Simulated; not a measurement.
## Structure relaxation of Si3S

The calculation used DFT PBE, scalar-relativistic, plane waves, PAW. Cutoff 420 eV, Γ-centred k mesh, Gaussian smearing, no spin polarisation in the final step.

The start is a random cell of Si3S with space group Pm (No. 6), drawn with lower limits on the distances.

```
CELL_PARAMETERS angstrom
4.46259 0.00000 0.00000
0.00000 3.75559 0.00000
-1.56761 0.00000 4.47992
ATOMIC_POSITIONS crystal
Si 0.50000 0.25000 0.33333
Si 0.50000 0.75000 0.33333
Si 0.21333 0.00000 0.25000
S 0.75000 0.50000 0.25000
```

Cell and atoms relax at zero pressure; the relaxation can't lower the symmetry of the start. After a coarse first stage the cell is made exact in the group found at 0.06 Å.

Formation energies are uncorrected and refer to the elements' standard structures at the same level.

Which crystal results?

It ends in Amm2 (No. 38). Conventional cell: a = 4.888 Å, b = 3.577 Å, c = 10.984 Å. Si on Wyckoff site c (2 atoms of the primitive cell) is coordinated by 1 S at 2.19 Å and 4 Si at 2.39–2.50 Å; around Si on Wyckoff site a (1 atom of the primitive cell) lie 4 Si at 2.43 Å; S has 2 Si at 2.19 Å.

```xyz
4
Lattice="4.8878 0.0000 0.0000 0.0000 1.7884 5.4920 0.0000 -1.7884 5.4920" Properties=species:S:1:pos:R:3 pbc="T T T"
Si    3.6393    0.0000    6.6044
Si    1.2485    0.0000    6.6044
Si    0.0000    0.0000    0.0388
S     2.4439    0.0000    8.4352
```

What are its volume, energy, density and gap?

The volume per atom is 24.0 Å³ and the density is 2.0 g/cm³. The energy over the elements is 0.35 eV/atom. The gap on the 10×14×14 mesh is 0 eV (a metal).

The final run used a 10×14×14 mesh on its 4-atom cell and 0.10 eV smearing. The k mesh leaves about 4 meV/atom of noise in metals. Weakly bound directions are ill-defined at this level, which has no dispersion term. Symmetry constrained the relaxation, so the result can be a saddle point. The steps took about 7 core-minutes in all.